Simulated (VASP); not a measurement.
Ca2Si:

```
Si Ca
1.0
     0.00000    3.57971    3.57971
     3.57971    0.00000    3.57971
     3.57971    3.57971    0.00000
Si Ca
1 2
Cartesian
  0.0000 0.0000 0.0000
  1.7899 1.7899 1.7899
  5.3696 5.3696 5.3696
```

The cell was built by a generator and needn't be a form met in nature.

Program: VASP 6.6.1. Alike in all runs: task single point; no spin polarisation; cell as given; k mesh 4 × 4 × 4; cutoff (eV) 520; smearing gaussian 0.01 eV.

Task: Order these runs on this cell by their band gap on the k mesh, lowest first.
A. level r2SCAN; potentials or basis VASP PAW PBE potentials, release 64 (Si, Ca_sv)
B. level HSE06; potentials or basis VASP PAW PBE potentials, release 64 (Si, Ca_sv); exchange at q = 0 truncated; grid for exact exchange (PRECFOCK) Normal; screening parameter 0.2079 1/A
C. level LDA; potentials or basis VASP PAW LDA potentials, release 64 (Si, Ca_sv)

Result: C (0.49 eV), A (0.77 eV), B (1.03 eV).

A k mesh can miss the band edges.

Wall-clock times with 3 atoms in the input: LDA single point, 12 s; r2SCAN single point, 45 s; HSE06 single point, 25 min. They ran on one MPI rank of Intel Xeon 6975P-C (Granite Rapids). Each time covers all that its run computed. The hosts were shared with other jobs, which can slow a run.
